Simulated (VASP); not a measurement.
Runs of VASP 6.6.1 on CuS. It takes space group P-6m2 (No. 187, hexagonal). Conventional cell: a = 3.436 Å, b = 3.436 Å, c = 3.353 Å, α = 90.00°, β = 90.00°, γ = 120.00°. Cu (site symmetry -6m2) is surrounded by 6 S at 2.60 Å. S (site symmetry -6m2) has 6 Cu at 2.60 Å as nearest neighbours. Measurements of this composition are mostly on another form, of space group No. 194.

| level | spin | U | gap on the mesh (eV) | pressure (GPa) | moment (μB) |
| --- | --- | --- | --- | --- | --- |
| r2SCAN+U | collinear, ferromagnetic start | Cu d U = 5 eV | none | -10.5 | 0.25 |
| r2SCAN+U | collinear, random start | Cu d U = 5 eV | none | -10.5 | 0.25 |
| r2SCAN+U | off | Cu d U = 5 eV | none | -10.5 | - |
| r2SCAN+U | collinear, zero start | Cu d U = 7 eV | none | -10.3 | 0.00 |
| r2SCAN+U | collinear, random start | Cu d U = 7 eV | none | (a) | 0.27 |
| r2SCAN+U | collinear, ferromagnetic start | Cu d U = 7 eV | none | -10.0 | 0.27 |
| PBEsol+U | off | Cu d U = 7 eV | none | (b) | - |
| r2SCAN+U | collinear, zero start | Cu d U = 5 eV | none | -10.6 | 0.00 |

Alike in all rows: task single point; potentials or basis VASP PAW PBE potentials, release 64 (Cu, S); cell as given; k mesh 6 × 6 × 6; cutoff (eV) 520; smearing gaussian 0.05 eV.

Problem. Fill in the values left out.

Solution. (a) -10.2; (b) -12.9.

Caveats: the PAW data sets were made with another functional, which shifts forces and pressure a little; U without spin polarisation on a metal has little footing (some runs).

A gap of «none» marks a metal or a gap under the smearing width.

Wall time of the runs with 2 atoms in the input: PBEsol+U single point, 7.3 s; r2SCAN+U single point (7 runs), 48 s to 2 min each. They ran on one MPI rank of Intel Xeon 6975P-C (Granite Rapids). Launch command: `mpirun -np 1 vasp_std > vasp.out`. Each time covers all that its run computed. The hosts were shared with other jobs.
